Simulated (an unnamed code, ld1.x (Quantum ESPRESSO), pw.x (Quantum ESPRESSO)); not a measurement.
## From atom to crystal: RRKJ potential for Zr

| Property | Result |
| --- | --- |
| Element | Zr (Z = 40) |
| Generator | ld1.x (Quantum ESPRESSO) 7.5 |
| Type | norm-conserving RRKJ (Kleinman–Bylander form) |
| Functional | PBE |
| Relativity | scalar-relativistic |
| Frozen core | [Ar] 3d10 4s2 |
| Valence charge | 10 |
| Reference configuration | 4p6 4d2 5s2 5p0 |
| Partial waves | 4p (bound): rc 1.85 bohr; 4d (bound): rc 2.15 bohr; 4f channel at -0.15 Ry: rc 2.75 bohr; 5s (bound): rc 2.60 bohr |
| Local potential | the s channel |
| Core correction | a·sin(br)/r model core, default radius (core density twice the valence density) |

Atomic tests: cutoffs needed: 35 Ry and 45 Ry (the cutoffs (Ry, on a coarse ladder) from which the occupation-weighted sum of valence levels, in a spherical-Bessel basis at the reference potential, stays within 10 and 1 mRy of its value at 400 Ry); ghost test: no extra level below or beside the all-electron valence levels (p, d, f, s tested) (spherical-Bessel basis up to 400 Ry, 20 bohr box); largest excitation error: -1075 meV (all-electron minus pseudo) for 4p6 4d2 5s0 5p2, out of 7 test configurations.

Crystal test: sc Zr in pw.x 7.5, no spin, 11³ k-points, Fermi–Dirac smearing 0.01 Ry, cutoffs 55/220 Ry. The reference is all-electron LAPW (unnamed code) with the same functional, mesh and smearing; V0 and B0 come from Birch–Murnaghan fits to the pressures at five volumes. Errors are pseudo minus all-electron; Δ is the rms difference of the E(V) curves that follow from these fits, minima aligned, over ±6 % about the mean V0. Mesh and smearing are coarse, so the numbers serve the comparison and aren't converged zero-temperature values; the lattice is a test structure that the element need not adopt.

```tsv
V (Å³/atom)	P all-electron (GPa)	P pseudo (GPa)
23.789	3.03	12.11
24.415	1.13	9.45
25.041	-0.56	7.34
25.667	-2.07	5.40
26.293	-3.42	3.34
```

All-electron: a0 = 2.917 Å (V0 = 24.83 Å³/atom), B0 = 65.9 GPa.

Pseudopotential: mean pressure error (GPa): +7.91. The pressure does not cross zero within the volumes sampled, so no fit is given. This is a poor potential for the solid. The free energy does not fall steadily as the cutoff rises, most likely since the density grid, which shrinks with it, is too coarse for the model core; the lower cutoffs are not converged.

Question: At the middle volume, how do free energy and pressure move when the wave cutoff is lowered (ecutrho kept at four times it)?

Answer:

```csv
cutoff (Ry),shift of F (meV/atom),shift of P (GPa)
25,+678.2,-7.69
33,-8.9,-1.84
44,+79.6,+1.76
```

The 8 pw.x runs together took about 37 s on one core of a shared server CPU.
